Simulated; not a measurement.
Level of theory: DFT PBE, scalar-relativistic, plane waves, PAW. Each cell gets a short relaxation within its symmetry: 420 eV, a coarse mesh through Γ, smearing of 0.15 eV, at most 16 steps to 0.08 eV/Å and 0.8 GPa. No spin polarisation. Energies are free energies per atom, good to about 0.1 eV/atom between metallic cells, end volumes are rough, and groups of ends are read at 0.1 Å.

Two unrelaxed guesses for In₃BiO₃:

A.

```cif
data_structure
_symmetry_space_group_name_H-M 'Immm'
_symmetry_Int_Tables_number 71
_cell_length_a 5.1847
_cell_length_b 6.4252
_cell_length_c 7.8044
_cell_angle_alpha 90.000
_cell_angle_beta 90.000
_cell_angle_gamma 90.000
_cell_volume 259.99
loop_
_atom_site_label
_atom_site_type_symbol
_atom_site_symmetry_multiplicity
_atom_site_Wyckoff_symbol
_atom_site_fract_x
_atom_site_fract_y
_atom_site_fract_z
_atom_site_occupancy
In1 In 4 i 0.00000 0.00000 0.34018 1
In2 In 2 b 0.50000 0.00000 0.00000 1
Bi1 Bi 2 a 0.00000 0.00000 0.00000 1
O1 O 4 h 0.00000 0.16340 0.50000 1
O2 O 2 d 0.50000 0.00000 0.50000 1
```

B.

```cif
data_structure
_symmetry_space_group_name_H-M 'R3c:H'
_symmetry_Int_Tables_number 161
_cell_length_a 10.3000
_cell_length_b 10.3000
_cell_length_c 8.3700
_cell_angle_alpha 90.000
_cell_angle_beta 90.000
_cell_angle_gamma 120.000
_cell_volume 769.01
loop_
_atom_site_label
_atom_site_type_symbol
_atom_site_symmetry_multiplicity
_atom_site_Wyckoff_symbol
_atom_site_fract_x
_atom_site_fract_y
_atom_site_fract_z
_atom_site_occupancy
In1 In 18 b 0.63133 0.91267 0.43167 1
Bi1 Bi 6 a 0.00000 0.00000 0.50000 1
O1 O 18 b 0.12500 0.90500 0.61500 1
```

Question: Does the order of the two change on relaxation?

Answer: As given, B is lower by 2.30 eV/atom. Relaxed, B is lower by 0.55 eV/atom, so the order holds. A goes from Immm at 18.6 Å³/atom to Immm at 27.1 Å³/atom and gains 2.04 eV/atom. B goes from R3c at 18.3 Å³/atom to R3c at 22.0 Å³/atom and gains 0.30 eV/atom. The closest pair in A goes from In–O at 1.63 Å to In–O at 2.00 Å. The closest pair in B goes from Bi–O at 2.19 Å to Bi–O at 2.14 Å. At the end: counting O atoms around Bi and In (those within 1.25 times the shortest such distance or 1.15 times the sum of covalent radii, 1.27 where that leaves under three; the shortest distance is added where it exceeds 1.18 times the sum of covalent radii), A has In 2, Bi 6 from 3.3 Å and B has In 2, Bi 3. The lowest end among all the guesses of this search lies 0.24 eV/atom under the better of the two.

Spin–orbit coupling, which can matter for Bi, is left out.

Time and hardware: of two of the runs behind this (PBE cell relaxation; inputs of 7 to 14 atoms), the shorter took 25 s of wall time and the longer 42 s, on one thread of Intel Xeon 6975P-C (Granite Rapids). Launch command: `dft run input.yaml --threads 1 --pin off --max-ram 2560MiB --backend cpu --events-out ev --progress --plain --runs-dir out`. The hosts were shared with other jobs. The program was a development build.
